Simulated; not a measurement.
# Notes on HgF₂

```
Hg F
1.0
    -0.00527    2.73093    2.74020
     2.71508   -0.01285    2.74777
     2.73842    2.76184   -0.03619
Hg F
1 2
Direct
  0.99749 0.96488 0.02811
  0.33351 0.21211 0.17481
  0.73959 0.73655 0.73148
```

The numbers come from plane-wave PAW DFT: r2SCAN, no spin polarisation, 500 eV, 6×6×6 (shifted by 0, 0, 0.5 steps) k points, fermi-dirac occupations (width 0.1 eV). Nothing was relaxed.

Problem. What do density and ELF say about some of the short contacts?

Solution. Hg–F at 2.11 Å: least valence density 0.60 e/Å³ and ELF 0.14 there. F–F at 2.52 Å: least valence density 0.13 e/Å³ and ELF 0.03 there, a closed-shell (ionic or weak) contact. These are pseudo-fields; inside the PAW spheres they differ from the all-electron ones.

Problem. Metal or insulator? Give the gap.

Solution. The gap on the k mesh is 1.57 eV; the mesh may miss the band edges, so the true gap of this level can be smaller.

Problem. Is the cell too large or too small?

Solution. The pressure is 7.7 GPa (compression positive), so with the atoms held at these fractions the cell would first expand; the forces are large, so a full relaxation may end otherwise. The principal stresses 5.9, 7.4, 9.8 GPa differ, so its shape would change too.

Problem. Where is the largest force?

Solution. The largest is on F2: 1.50 eV/Å, components (1.07, -0.65, -0.82). It makes 162° with the line to a nearest neighbour, Hg1 at 2.11 Å, pointing away from it.

Origin: a strained cell with displaced atoms, so it need not be a known compound. Caveats: an odd or shifted mesh can miss the band edges, so this level's true gap may be smaller; no spin-orbit coupling, which can shift this gap by tenths of an eV.

Timing: the run behind this (3 atoms in its input) took 43 s on 2 threads (processor not recorded). The program was a development build.
